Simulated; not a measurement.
# AlP: levels along high-symmetry lines

```yaml
crystal:
  lattice:
    - [3.88722, 0.00000, 0.00000]
    - [-1.94361, 3.36643, 0.00000]
    - [0.00000, 0.00000, 6.38113]
  atoms:
    - { symbol: Al, position: [0.33333, 0.66667, 0.00056] }
    - { symbol: Al, position: [0.66667, 0.33333, 0.50056] }
    - { symbol: P, position: [0.33333, 0.66667, 0.37544] }
    - { symbol: P, position: [0.66667, 0.33333, 0.87544] }
```

Atom numbers follow the list: Al1, Al2, P3, P4.

The conventional cell has a = 3.887 Å, b = 3.887 Å, c = 6.381 Å, α = 90.00°, β = 90.00°, γ = 120.00°. Al (atom 1) is surrounded by 4 P at 2.38 to 2.39 Å. P (atom 3) has 4 Al at 2.38 to 2.39 Å as nearest neighbours.

The structure comes from a relaxation in the same program, started in the wurtzite type, and has space group P6_3mc. Whether it is a known phase or the ground state wasn't checked.

Method: DFT, PBE, all-electron LAPW, scalar-relativistic.

Sampling and basis: a Γ-centred 10×10×6 k mesh, Fermi–Dirac smearing of 0.03 eV, basis error target 1 meV/atom, no spin polarisation.

Points in fractions of the reciprocal vectors of this cell: Γ (0, 0, 0), M (0.5, 0, 0), K (0.333, 0.333, 0), A (0, 0, 0.5), L (0.5, 0, 0.5), H (0.333, 0.333, 0.5). The path joins them by straight lines in the order Γ–M–K–Γ–A–L–H–A–L; legs that retrace an earlier one aren't tabulated. Energies are in eV from the top of the valence band.

Question: Is there a gap, and where are the band edges?

Answer: 1.96 eV, indirect from Γ to M (0.5, 0, 0).

Question: List the levels between -14 and 3 eV at the symmetry points.

Answer: 
Γ: -11.47, -9.85, -5.52, -0.91 (×2), -0.11, 0.00 (×2), 2.35
M: -9.90, -9.22, -5.31, -4.45, -3.44, -2.14, -1.98, -0.84, 1.96
K: -9.39 (×2), -4.59 (×2), -4.00, -2.54 (×2), -2.38, 2.29
A: -10.83 (×2), -3.24 (×2), -0.50 (×4)
L: -9.55 (×2), -5.39 (×2), -1.62 (×2), -1.60 (×2), 2.31 (×2)
H: -9.34 (×2), -5.19 (×2), -3.36 (×2), -1.21 (×2)

Kohn–Sham gaps of semilocal functionals usually fall short of measured ones.

The run behind this (4 atoms in its input) took 30 s of wall time on one thread (processor not recorded). Command: `dft run input.yaml --threads 1 --pin off --max-ram 3072MiB --backend cpu --events-out ev --progress --plain --runs-dir out`. The program was a development build.
